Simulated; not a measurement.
**Structure optimisation: osmium, beta-Sn type**

Theory: DFT, r2SCAN, plane waves (500 eV) with PAW, scalar-relativistic. The PAW files were generated under PBE, with cores re-solved for the functional.

k-point mesh 14×14×9, Fermi-Dirac smearing 0.1 eV, no spin polarisation. Cell and atoms relax.

Starting structure:

```yaml
crystal:
  lattice:
    - [-2.3783518416, 2.3783518416, 1.2985801055]
    - [2.3783518416, -2.3783518416, 1.2985801055]
    - [2.3783518416, 2.3783518416, -1.2985801055]
  atoms:
    - { symbol: Os, position: [0.0, 0.0, 0.0] }
    - { symbol: Os, position: [0.75, 0.25, 0.5] }
hamiltonian:
  xc: r2scan
  pseudopotentials:
    kind: paw
    paw:
      Os: "pseudopotentials/Os.paw"
basis:
  ecutwfc: 500
  fft_grid_basis: typed
kpoints:
  mp_grid: { grid: [14, 14, 9], shift: [0, 0, 0] }
magnetization:
  spin_polarized: false
scf:
  occupations: { method: fermi_dirac, width: 0.1 }
relax:
  max_steps: 60
  f_tol: 0.01
  cell: {}
```

Q: The pressure at the start is 28.1 GPa. By how much does the volume change?

A: From 14.69 to 15.16 Å³ per atom, 3.2 %. The final cell has a = 2.774 Å, b = 7.995 Å, c = 2.734 Å.

The cell has left the beta-Sn structure type; it ends in Cmcm.

Q: How much energy does the relaxation gain?

A: 962.1 meV per atom.

The k-point mesh keeps fewer symmetry operations than the starting structure has, so the cell can leave it.

The r2SCAN relaxation behind this (2 atoms in its input) took 15 min of wall time on one thread of Intel Xeon Platinum 8259CL (Skylake/Cascade Lake). Launch command: `dft run input.yaml --threads 1 --pin off --max-ram 3584MiB --backend cpu --events-out ev --progress --plain --runs-dir out`. The host was shared with other jobs. The program was a development build.
